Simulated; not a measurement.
An input (plane waves, PAW) for rocksalt-structured NbAs that has something wrong with it:

```yaml
crystal:
  lattice:
    - [0.0, 2.6293547051, 2.6293547051]
    - [2.6293547051, 0.0, 2.6293547051]
    - [2.6293547051, 2.6293547051, 0.0]
  atoms:
    - { symbol: Nb, position: [0.5, 0.5, 0.5] }
    - { symbol: As, position: [0.0, 0.0, 0.0] }
basis:
  ecutwfc: 500
  ecutrho_ratio: 4
kpoints:
  mp_grid: { grid: [12, 12, 12] }
hamiltonian:
  xc: r2scan
scf:
  occupations: { method: gaussian, width: 0.05 }
  max_iter: 80
output:
  forces: true
  stress: true
total_charge: -4
```

Launched as:
```sh
dft run input.yaml --threads 2 --pin off --max-ram 2662MiB --backend cpu --events-out ev --progress --plain --runs-dir out
```

Problem. What is wrong with it?

Solution. A charge that the system can't hold. Against the sound input: total_charge: -4 (the cap on iterations is only a precaution).

What the program printed:

SCF trace (energy estimate counted from the last row):
| iteration | ΔE (eV) | density residual (eV) |
| --- | --- | --- |
| 1 | -21.813 | 4.68e1 |
| 2 | -1.191 | 2.20e0 |
| 3 | -0.169 | 1.28e0 |
| 4 | 0.020 | 1.74e-1 |
| 5 | 0.017 | 1.16e-2 |
| 6 | 6.6e-04 | 2.63e-4 |
| 7 | 1.0e-06 | 2.32e-5 |
| 8 | 0.000 | 5.94e-7 |
| 9 | 0.000 | 4.23e-8 |

```
SCF 1 converged in 9 iterations: F = -9358.971255 eV  dr2 = 4.23e-8
SCF converged after 9 iterations
Free energy (F): -9358.971255 eV
E sigma→0 (E₀):  -9358.969881 eV
Entropy (-TS):   -0.002748 eV (-1.374 meV/atom)
Fermi energy:    18.473213 eV
--- Forces (eV/Å), atoms counted from 1 ---
  atom   1  Nb     0.00000000     0.00000000     0.00000000
  atom   2  As     0.00000000     0.00000000     0.00000000
--- Stress (GPa, compression-positive) ---
      -35.686338       0.000000       0.000000
        0.000000     -35.686338       0.000000
        0.000000       0.000000     -35.686338
  P = ⅓ Tr σ = -35.6863 GPa (-356.863 kbar)
```

The run converged all the same; its pressure of -36 GPa shows the fault against the sound run's. The net charge is balanced by a uniform background. It ran for 4.8 s on 2 threads of Arm Neoverse V2, on a shared host, peak memory 0.47 GiB. The run before the change (r²SCAN, 500 eV, 12×12×12 mesh) gave:

| run | P (GPa) | gap on the mesh (eV) | cell moment (μB) | largest force component (eV/Å) |
| --- | --- | --- | --- | --- |
| sound | 0.0 | metal | – | 0.000 |
| spoiled | -35.7 | metal | – | 0.000 |

This is a trial structure; measured cells of the compound in the Crystallography Open Database are in space group I41md.
